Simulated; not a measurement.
The calculation used an electronic-structure code, DFT PBE, scalar-relativistic, plane waves, PAW, and for the lanthanide a 4f-in-core norm-conserving potential. Settings: cutoff 630 eV, Γ-centred meshes spaced at most about 0.3 Å⁻¹, and about 0.25 Å⁻¹ or finer for metals (2π included), Gaussian smearing. No spin polarisation in the final relaxations.

These are static total energies at zero pressure. All come from trial cells, and lower structures may exist.

Question: Order these relaxed structures of DyB4 by energy, lowest first, with the energy over the lowest of them.
1. Space group P-43m (No. 215), cubic, a = 4.101 Å. Dy is surrounded by 4 B at 2.50 Å; around B lie 3 B at 1.71 Å and 1 Dy at 2.50 Å.
2. Space group R-3m (No. 166), trigonal, a = 4.866 Å, c = 7.584 Å. Dy has 6 B at 2.43 Å, 6 B at 2.89 Å and 6 B at 3.08 Å; B on a site of symmetry 2/m is surrounded by 2 B at 1.89 Å, 4 B at 2.43 Å, 2 Dy at 2.43 Å, 2 Dy at 2.89 Å and 4 B at 2.89 Å; around B on a site of symmetry -3m lie 6 B at 1.89 Å.

Answer: 2 (0 meV/atom), 1 (273 meV/atom). Forms: 2 R-3m; 1 P-43m. Counting B atoms around Dy (those within 1.25 times the shortest such distance or 1.15 times the sum of covalent radii, 1.27 where that leaves under three; a plus sign parts nearer from farther groups): cell 2 has Dy 6+12; cell 1 has Dy 4. Cell 2 holds B–B bonds in all directions (shortest 1.89 Å); cell 1 holds B–B units of three or more atoms (shortest 1.71 Å). Even the lowest lies +0.81 eV/atom against the elements.

Cells relaxed within their symmetry can be saddle points. The part of the Crystallography Open Database at hand lists DyB4 in space group No. 127, which no cell shown has. Some candidate types were left out of the draw beforehand, so a known form may be missing.

The lanthanide is trivalent by construction, without f bands, f moments or other valences. The reference runs of the other elements, and any phases without the lanthanide, used 420 eV, which shifts energies against them by under 10 meV/atom. The lanthanide's reference is the lowest of its hcp, dhcp and fcc cells.

Time and hardware: of two of the runs behind this (PBE cell relaxation; inputs of 5 atoms), the shorter needed 3 min of wall time and the longer 5.2 min, on one thread of Intel Xeon at 2.5 GHz (Skylake/Cascade Lake). Launch command: `dft run input.yaml --threads 1 --pin off --max-ram 2560MiB --backend cpu --events-out ev --progress --plain --runs-dir out`. The hosts were shared with other jobs. The program was a development build.
